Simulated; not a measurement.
**FeP: levels along high-symmetry lines**

```xyz
2
Lattice="0.0000 2.3457 2.3457 2.3457 0.0000 2.3457 2.3457 2.3457 0.0000" Properties=species:S:1:pos:R:3 pbc="T T T"
Fe    0.0000    0.0000    0.0000
P     2.3457    2.3457    2.3457
```

Atom numbers follow the list: Fe1, P2.

The cell was built from the rocksalt type and relaxed in the same program, and has space group Fm-3m; it needn't be a known or the stable phase.

Other magnetic orders may lie lower; this is the state that the run reached.

All numbers below come from DFT, PBE, all-electron LAPW, scalar-relativistic.

Numerical set-up: a Γ-centred 13×13×13 k mesh, Fermi–Dirac smearing of 0.05 eV, basis error target 1 meV/atom, spin-polarised from start moments Fe1 3 μB, ending with a cell moment of 1.79 μB.

Points in fractions of the reciprocal vectors of this cell: Γ (0, 0, 0), X (0.5, 0, 0.5), U (0.625, 0.25, 0.625), K (0.375, 0.375, 0.75), L (0.5, 0.5, 0.5), W (0.5, 0.25, 0.75). The path joins them by straight lines in the order Γ–X–U–K–Γ–L–W–X; legs that retrace an earlier one aren't tabulated. Energies are in eV from the Fermi level.

Problem. List the spin-down levels at Γ between -20 and 6 eV.

Solution. -14.02, -1.33 (×2), -1.22 (×3), 1.23 (×3).

Problem. List the spin-up levels at X between -20 and 6 eV.

Solution. -10.69, -6.10, -3.86, -2.09, -1.95 (×2), -1.62 (×2), -0.40, 3.16.

Problem. List the spin-down levels at W between -20 and 6 eV.

Solution. -10.24, -5.06 (×2), -4.13, 0.09, 0.17 (×2), 0.36, 0.78.

Problem. What is the band gap?

Solution. none: bands cross the Fermi level, a metal.

Run time: the run behind this (2 atoms in its input) took 46 s of wall time on one thread (processor not recorded). The program was a development build.
